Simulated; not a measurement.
**P started on a Ge site in diamond Ge, 128 atoms, charge +1**

All numbers come from an electronic-structure code (PAW, plane waves, no spin–orbit coupling) at the single k point (¼, ¼, ¼) without its symmetry partners. The atoms were relaxed with PBEsol in a fixed cell; other functionals are single points on those atoms unless said otherwise. The valence top and gap of the host come from its small cell on a dense mesh, with the band extrema sought between the mesh points, lined up by the mean potential, PBEsol gap 0.00 eV, r²SCAN gap 0.35 eV. The charge correction uses an assumed dielectric constant of 16.0.

Cell: a = 16.053 Å, b = 16.053 Å, c = 16.053 Å, α = 60.00°, β = 60.00°, γ = 60.00°.

Nearest atoms after relaxation, from the placed atom (for vacancies from the middle of the vacant sites): Ge at 2.43 Å, Ge at 2.43 Å, Ge at 2.43 Å, Ge at 2.43 Å.

Chemical potentials μ are those of reference phases of the elements at zero temperature by the same functional (the usual solids, diamond for C, grey Sn, and the molecules H2, N2, O2, F2, Cl2, Br2 and S8).

```csv
functional,E(defect) − E(host) − Σ nμ + q·E_VBM (eV),monopole (eV),alignment (eV),formation energy at E_F = VBM (eV),moment (μB),"wall time, shared host"
PBEsol,0.21,0.09,-0.02,0.28,0.0,15 s on NVIDIA GB200 (relaxation)
r²SCAN,0.09,0.09,-0.02,0.16,0.0,29 s on NVIDIA GB200
```

r²SCAN one-electron levels near the gap (the ten most localised at most), from the host's valence top, not corrected for the charge's images:

```csv
level (eV),spin,filling,atoms sharing it,element of the atom with most weight
-0.13,up,1.00,125.4,spread
-0.13,up,1.00,125.4,spread
-0.13,down,1.00,125.4,spread
-0.13,down,1.00,125.4,spread
0.39,up,0.00,85.3,spread
0.39,down,0.00,85.3,spread
0.65,up,0.00,104.3,spread
0.65,down,0.00,104.3,spread
```

One k point and a cell of this size can leave errors of several tenths of an eV in such numbers.
